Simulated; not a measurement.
RaSe, relaxed from a wurtzite start to space group P6_3/mmc (read at 0.02 Å)

Level of theory: DFT, PBE, scalar-relativistic, no spin polarisation; plane waves to 600 eV with PAW datasets, 6×6×4 k-mesh, Gaussian smearing of 0.05 eV. The datasets are the program's generated set soft_2.

```
CELL_PARAMETERS angstrom
5.76190 0.00000 0.00000
-2.88095 4.98995 0.00000
0.00000 0.00000 6.79876
ATOMIC_POSITIONS crystal
Ra 0.66667 0.33333 0.06264
Ra 0.33333 0.66667 0.56264
Se 0.66667 0.33333 0.56256
Se 0.33333 0.66667 0.06256
```

This is a trial structure: the heavier alkaline earths' oxides and chalcogenides take the rock-salt structure.

The geometry was relaxed with PBE and stays fixed; the gap of the first row includes a band path, the others are on their meshes. A negative pressure means that the level wants a smaller cell.

```tsv
level	k-mesh	gap (eV)	P (GPa)	rough cost (core-min)
PBE	6×6×4	2.06	0.0	–
LDA	6×6×4	1.77	-2.0	0.6
PBE with spin–orbit coupling	6×6×4	2.00	-0.1	4
```

Problem. What do the gap and the pressure become under r²SCAN (6×6×4)?

Solution. Gap 2.43 eV, pressure -0.1 GPa; cost roughly 60 core-seconds.

Problem. Give the gap and the pressure for PBEsol (6×6×4).

Solution. Gap 1.95 eV, pressure -1.2 GPa; cost roughly 40 core-seconds.

**Reading the ladder.**

To first order a pressure P at this geometry moves the equilibrium volume by ΔV/V ≈ P/B0, with B0 = 26 GPa from PBE's equation of state: PBE with spin–orbit coupling −0.09/25.5 = −0.3 %, about 48.7 Å³/atom; r²SCAN −0.10/25.5 = −0.4 %, about 48.7 Å³/atom; PBEsol −1.19/25.5 = −4.7 %, about 46.6 Å³/atom; LDA −2.00/25.5 = −7.8 %, about 45.0 Å³/atom (from 48.87). These are estimates, not relaxations, and those over 6 % overshoot where the cell shrinks, since it stiffens.

The pressures rise from LDA over PBEsol to PBE. The gradient terms favour an uneven density and so weaken the binding; PBEsol's are smaller than PBE's, and LDA has none.

Spin–orbit coupling narrows the gap on the mesh by 0.06 eV: it mixes and splits the levels near the band edges, and the outer parts move into the gap.

Kohn–Sham gaps of semilocal functionals lie under measured ones, often by a third or more.

Pressures are a third of the stress tensor's trace; costs are rough, on shared cores.

Hardware used for the timed runs behind this: 2 threads of Arm Neoverse V2. The hosts were shared, and the program was a development build.
